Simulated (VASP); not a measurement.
# Si8H in VASP: work function with PBE

Aim: the work function of Si8H with PBE.

Everything below comes from runs of VASP 6.6.1. Logs are shortened: lines on timing, memory, paths and dates and some standing lists are left out, and cuts for length are marked.

### Step 1. The structure

The cell holds a slab with vacuum, 9 atoms: a = 3.867 Å, b = 3.867 Å, c = 30.925 Å, α = 90.00°, β = 90.00°, γ = 120.00°.

The cell was built by a generator and needn't be a form met in nature.

### Step 2. Work function, PBE

Input file INCAR:

```
SYSTEM = Si8H
PREC     = Accurate       ! precision mode
ENCUT    = 520            ! plane-wave cutoff, eV
EDIFF    = 1E-7           ! SCF threshold, eV
ISMEAR   = 0              ! smearing method
SIGMA    = 0.05           ! smearing width, eV
LREAL    = .FALSE.        ! projectors in reciprocal space
LASPH    = .TRUE.         ! aspherical terms in the spheres
NELM     = 80             ! most SCF steps
ALGO     = Normal         ! electronic algorithm
ISIF     = 2              ! what is computed and relaxed
LWAVE    = .FALSE.        ! write WAVECAR
LCHARG   = .TRUE.         ! write CHGCAR
LDIPOL   = .TRUE.       
IDIPOL   = 3            
DIPOL    = 0.5 0.5 0.500
GGA      = PE             ! functional
LVHAR    = .TRUE.       
LVACPOTAV= .TRUE.       
KPAR     = 2
```

Input file KPOINTS:

```
Automatic mesh
0
G
  10 10 1
  0 0 0
```

Input file POSCAR:

```
Si8H
1.0
    3.8668983000      0.0000000000      0.0000000000
   -1.9334491000      3.3488322000      0.0000000000
    0.0000000000      0.0000000000     30.9252887400
Si H
8 1
Direct
    0.0000000000      0.0000000000      0.3583489100
    0.6666670000      0.3333330000      0.3838727100
    0.6666670000      0.3333330000      0.4604441200
    0.3333330000      0.6666670000      0.4859679200
    0.3333330000      0.6666670000      0.5625393300
    0.0000000000      0.0000000000      0.5880631300
    0.0000000000      0.0000000000      0.6646312800
    0.6666670000      0.3333330000      0.6901550900
    0.0000000000      0.0000000000      0.3098449100
```

Potentials or basis: VASP PAW PBE potentials, release 64 (Si, H).

The run is started by

```
$ cat potpaw_PBE.64/Si/POTCAR potpaw_PBE.64/H/POTCAR > POTCAR
$ mpirun -np 2 vasp_std > vasp.out
```

OUTCAR:

```text
SYSTEM = Si8H
   PREC = Accurate
   ENCUT = 520
   EDIFF = 1E-7
   ISMEAR = 0
   LREAL = .FALSE.
   LASPH = .TRUE.
   NELM = 80
   ISIF = 2
   GGA = PE

 ion  position               nearest neighbor table
   1  0.000  0.000  0.358-   9 1.50   2 2.37   2 2.37   2 2.37
   2  0.667  0.333  0.384-   1 2.37   1 2.37   1 2.37   3 2.37
   3  0.667  0.333  0.460-   4 2.37   4 2.37   4 2.37   2 2.37
   4  0.333  0.667  0.486-   3 2.37   3 2.37   3 2.37   5 2.37
   5  0.333  0.667  0.563-   6 2.37   6 2.37   6 2.37   4 2.37
   6  0.000  0.000  0.588-   7 2.37   5 2.37   5 2.37   5 2.37
   7  0.000  0.000  0.665-   6 2.37   8 2.37   8 2.37   8 2.37
   8  0.667  0.333  0.690-   7 2.37   7 2.37   7 2.37
   9  0.000  0.000  0.310-   1 1.50

  LATTYP: Found a hexagonal cell.
 ALAT       =     3.8668983000
 C/A-ratio  =     7.9974404137

  Lattice vectors:

 A1 = (   3.8668983000,   0.0000000000,   0.0000000000)
 A2 = (  -1.9334491000,   3.3488322000,   0.0000000000)
 A3 = (   0.0000000000,   0.0000000000,  30.9252887400)

Analysis of symmetry for initial positions (statically):
=====================================================================
 Subroutine PRICEL returns:
 Original cell was already a primitive cell.

 Routine SETGRP: Setting up the symmetry group for a
 hexagonal supercell.

 Subroutine GETGRP returns: Found  6 space group operations
 (whereof  6 operations were pure point group operations)
 out of a pool of 24 trial point group operations.

The static configuration has the point symmetry C_3v.

Analysis of symmetry for dynamics (positions and initial velocities):
=====================================================================
 Subroutine PRICEL returns:
 Original cell was already a primitive cell.

 Routine SETGRP: Setting up the symmetry group for a
 hexagonal supercell.

 Subroutine GETGRP returns: Found  6 space group operations
 (whereof  6 operations were pure point group operations)
 out of a pool of 24 trial point group operations.

The dynamic configuration has the point symmetry C_3v.

 Subroutine INISYM returns: Found  6 space group operations
 (whereof  6 operations are pure point group operations),
 and found     1 'primitive' translations

----------------------------------------------------------------------------------------

                                     Primitive cell
[... 105 lines left out ...]
   NELECT =      33.0000    total number of electrons
   NUPDOWN=      -1.0000    fix difference up-down
   EMIN   =  10.00;   EMAX   =-10.00  energy-range for DOS
   EFERMI =   0.00;   METHOD = LEGACY
   ISMEAR =     0;   SIGMA  =   0.05  broadening in eV -4-tet -1-fermi 0-gaus
   EFERMI_NEDOS =   21; number of points for ismear=-14 and -15
   IALGO  =     38    algorithm
   IMIX   =      4    mixing-type and parameters
     AMIX     =   0.40;   BMIX     =  1.00
     AMIX_MAG =   1.60;   BMIX_MAG =  1.00
  volume/ion in A,a.u.               =      44.50       300.28
  Fermi-wavevector in a.u.,A,eV,Ry     =   0.712398  1.346237  6.905110  0.507511
  Thomas-Fermi vector in A             =   1.799763
   LORBIT       =      0    0 simple, 1 ext, 2 COOP (PROOUT), +10 PAW based schemes
   GGA     = PE    functional components
   LHFCALC =     F    Hartree Fock is set to
   AEXX    =    0.0000 exact exchange contribution
   IVDW    =     0    specifies the selected vdW correction
   LEPSILON=     F    determine dielectric tensor
   LRPA    =     F    only Hartree local field effects (RPA)
 non-spin polarized calculation
 Gauss-broadening in eV      SIGMA  =   0.05
  energy-cutoff  :      520.00
  volume of cell :      400.47
 maximum number of plane-waves:     10828
 NGX is ok and might be reduce to    30
   NGX = 15   NGY = 15   NGZ =115

 dipolmoment           0.000000      0.000000     -0.045647 electrons x Angstroem

 number of electron      33.0000002 magnetization

 dipolmoment           0.000000      0.000000      0.023506 electrons x Angstroem

 Free energy of the ion-electron system (eV)
  ---------------------------------------------------
  ext. energy  EPLUGINS =         0.00000000
  ---------------------------------------------------
  free energy    TOTEN  =       -45.35811270 eV

  energy without entropy =      -45.35089125  energy(sigma->0) =      -45.35450198

 E-fermi :  -0.3188     XC(G=0):  -4.3679

 val. band max:       -0.3368224256   @ k =   0.3000  -0.0000   0.0000
 cond. band min:      -0.3000308149   @ k =   0.3000   0.1000   0.0000
 fundamental gap:      0.0367916108
 Fermi energy:        -0.3188193812

 k-point     1 :       0.0000    0.0000    0.0000
  band No.  band energies     occupation
      1     -12.1583      2.00000
      2     -11.6295      2.00000
      3     -10.9322      2.00000
      4     -10.2191      2.00000
      5      -7.0405      2.00000
      6      -5.7912      2.00000
[... 325 lines left out ...]
     20       2.2016      0.00000
     21       3.1585      0.00000

------------------------ aborting loop because EDIFF is reached ----------------------------------------

  FORCE on cell =-STRESS in cart. coord.  units (eV):
  Direction    XX          YY          ZZ          XY          YZ          ZX
  --------------------------------------------------------------------------------------
  -------------------------------------------------------------------------------------
  Total       -0.2944064     -0.2944064     -0.8038186     -0.0000000      0.0000000      0.0000000
  in kB       -1.1778443     -1.1778444     -3.2158717     -0.0000000      0.0000000      0.0000000
  external PRESSURE =      -1.8571868 kB  Pullay stress =       0.0000000 kB

 VOLUME and BASIS-vectors are now :
 -----------------------------------------------------------------------------
  energy-cutoff  :      520.00
  volume of cell :      400.47
      direct lattice vectors                 reciprocal lattice vectors
     3.866898300  0.000000000  0.000000000     0.258605198  0.149305775  0.000000000
    -1.933449100  3.348832200  0.000000000     0.000000000  0.298611558  0.000000000
     0.000000000  0.000000000 30.925288740     0.000000000  0.000000000  0.032335996

 POSITION                                       TOTAL-FORCE (eV/Angst)
 -----------------------------------------------------------------------------------
      0.00000      0.00000     11.08204         0.000000      0.000000      0.275089
      1.93345      1.11628     11.87137         0.000000     -0.000000     -0.171430
      1.93345      1.11628     14.23937        -0.000000      0.000000     -0.036877
     -0.00000      2.23256     15.02870        -0.000000      0.000000     -0.055591
     -0.00000      2.23256     17.39669         0.000000      0.000000      0.158545
      0.00000      0.00000     18.18602         0.000000      0.000000     -0.137049
      0.00000      0.00000     20.55391         0.000000      0.000000      0.777464
      1.93345      1.11628     21.34325        -0.000000     -0.000000     -0.757764
      0.00000      0.00000      9.58204        -0.000000      0.000000     -0.052386
 -----------------------------------------------------------------------------------
    total drift:                               -0.000080      0.000046      0.000278

  FREE ENERGIE OF THE ION-ELECTRON SYSTEM (eV)
  ---------------------------------------------------
  free  energy   TOTEN  =       -45.3581127021 eV

  energy  without entropy=      -45.3508912526  energy(sigma->0) =      -45.35450198

 vacuum level on the upper side and lower side of the slab         4.407         4.079
```

Wall time 2.4 min (2 MPI ranks of Intel Xeon Platinum 8488C (Sapphire Rapids), shared host); peak memory 0.52 GiB.

Results:

```
Free energy                     : -45.3581 eV
Largest force                   : 0.777 eV/Å
Band gap on the k mesh          : none (metal or under the smearing width)
Work function of the upper face : 4.73 eV
Work function of the lower face : 4.40 eV
```

Forces in eV/Å, atoms in the order of the input:
```
Si   0.000  0.000  0.275
Si   0.000  0.000 -0.171
Si   0.000  0.000 -0.037
Si   0.000  0.000 -0.056
Si   0.000  0.000  0.159
Si   0.000  0.000 -0.137
Si   0.000  0.000  0.777
Si   0.000  0.000 -0.758
H    0.000  0.000 -0.052
```
